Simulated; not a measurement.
## An added Mg started as a split pair with a S atom in rocksalt PbS, 65 atoms, charge +2

All numbers come from an electronic-structure code (PAW, plane waves, no spin–orbit coupling) at the single k point (¼, ¼, ¼) without its symmetry partners. The atoms were relaxed with PBEsol in a fixed cell; other functionals are single points on those atoms unless said otherwise. The valence top and gap of the host come from its small cell on a dense mesh, with the band extrema sought between the mesh points, lined up by the mean potential, PBEsol gap 0.19 eV, r²SCAN gap 0.55 eV. The charge correction uses an assumed dielectric constant of 170.

Cell: a = 11.800 Å, b = 11.800 Å, c = 11.800 Å, α = 90.00°, β = 90.00°, γ = 90.00°.

Nearest atoms after relaxation, from the placed atom (for vacancies from the middle of the vacant sites): S at 2.46 Å, S at 2.46 Å, S at 2.46 Å, S at 2.47 Å, Pb at 3.00 Å, Pb at 3.00 Å, Pb at 3.01 Å, Pb at 3.01 Å.

Chemical potentials μ are those of reference phases of the elements at zero temperature by the same functional (the usual solids, diamond for C, grey Sn, and the molecules H2, N2, O2, F2, Cl2, Br2 and S8).

| functional | E(defect) − E(host) − Σ nμ + q·E_VBM (eV) | monopole (eV) | alignment (eV) | formation energy at E_F = VBM (eV) | moment (μB) | wall time, shared host |
| --- | --- | --- | --- | --- | --- | --- |
| PBEsol | -0.90 | 0.04 | -0.01 | -0.87 | 0 (no spin) | 20 s on NVIDIA H100 (relaxation) |

**Question.** Estimate the formation energy and moment that r²SCAN gives on these atoms.

**Answer.** -0.87 eV at E_F = VBM (-0.90 eV before the monopole term 0.04 eV and the alignment -0.01 eV), moment 0 (no spin).

**Question.** How does the monopole term follow by hand for this cubic cell?

**Answer.** q²·α·e²/(4πε₀)/(2εL) with the Madelung constant α = 2.837 and e²/4πε₀ = 14.40 eV·Å: 4 × 2.837 × 14.40 / (2 × 170 × 11.800) = 0.04 eV.

All elements are taken at their own reference at once; growth conditions shift these energies, within the limits that competing phases set.

One k point and a cell of this size can leave errors of several tenths of an eV in such numbers.
